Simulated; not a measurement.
# Calculated quadrupolar parameters for FeBiO3 under strain

The cell is a COD entry, relaxed with PBE at fixed cell and then changed (z stretched by 1 %, ions relaxed).

```
Fe Bi O
1.0
     2.78471    1.60775    2.32054
    -2.78471    1.60775    2.32054
     0.00000   -3.21551    2.32054
Fe Bi O
1 1 3
Direct
  0.50000 0.50000 0.50000
  0.00000 0.00000 0.00000
  0.00000 0.50000 0.50000
  0.50000 0.00000 0.50000
  0.50000 0.50000 0.00000
```

Atom numbers follow the list; atoms alike are taken as one site, whose name carries the number of the first.

Level of theory: DFT, PBE, plane waves and PAW, scalar-relativistic, collinear spin, 420 eV cutoff, Γ-centred 12×12×12 k-points, Fermi–Dirac smearing 0.05 eV. Start moments as typed (μB): 5 on each Fe, none on the rest. The program fits them to the shells of the files, so those used differ somewhat.

Conventions: |V_zz| ≥ |V_yy| ≥ |V_xx|, η = (V_xx − V_yy)/V_zz, C_Q = eQV_zz/h. Directions are in the Cartesian axes of the cell vectors above, for the atom listed; none is given where the gradient is under 0.02 or η is above 0.95.

Question: Which values are expected at the nuclei?

Answer: 

```json
{"site": "Fe", "first atom": "1", "first shell": "6 O at 1.98 Å", "V_zz (10²¹ V/m²)": "-0.062", "η": "0.00", "direction of V_zz (x, y, z)": "0.00 0.00 1.00"}
{"site": "Bi", "first atom": "2", "first shell": "12 O at 2.78–2.82 Å", "V_zz (10²¹ V/m²)": "1.88", "η": "0.00", "direction of V_zz (x, y, z)": "0.00 0.00 1.00"}
{"site": "O", "first atom": "3", "first shell": "2 Fe at 1.98 Å, angle 180°; also 4 Bi at 2.78–2.82 Å", "V_zz (10²¹ V/m²)": "4.11", "η": "0.14", "direction of V_zz (x, y, z)": "0.68 0.39 0.62"}
```

An axis of threefold or higher order runs through Fe and Bi, so V_zz lies along it and η is zero. At O V_zz points along the line of its two bonds (within 3°).

With no gap above 0.1 eV, as in a metal, the gradients can converge slowly in k. Spin–orbit coupling is left out, which by the program's warning shifts gradients at and beside heavy atoms such as Bi by some per cent, and by up to a factor of two. Semilocal functionals can leave a metal where correlation in the d or f shell opens a gap in the real compound, and that would change the values at and beside Fe. With these PAW files V_zz is typically within 2 to 3 % of all-electron values, but misses above 10 % occur on Fe. At this changed cell the PBE pressure is -11 GPa. Measured BiFeO3 orders antiferromagnetically, but in this run all moments are parallel, as the start or the cell imposes: fields and spin densities carried over to other atoms belong to this order alone, and gaps, moments and gradients can differ too.

The relaxation (1 step) took 50 s of wall time (47 s of CPU time) and 0.96 GiB at its peak, on 1 thread of Intel Xeon 6975P-C (Granite Rapids) (x86_64; 16 cores open to the job, memory cap 3.0 GiB, no GPU), a shared host with a load of 0.5 a core.
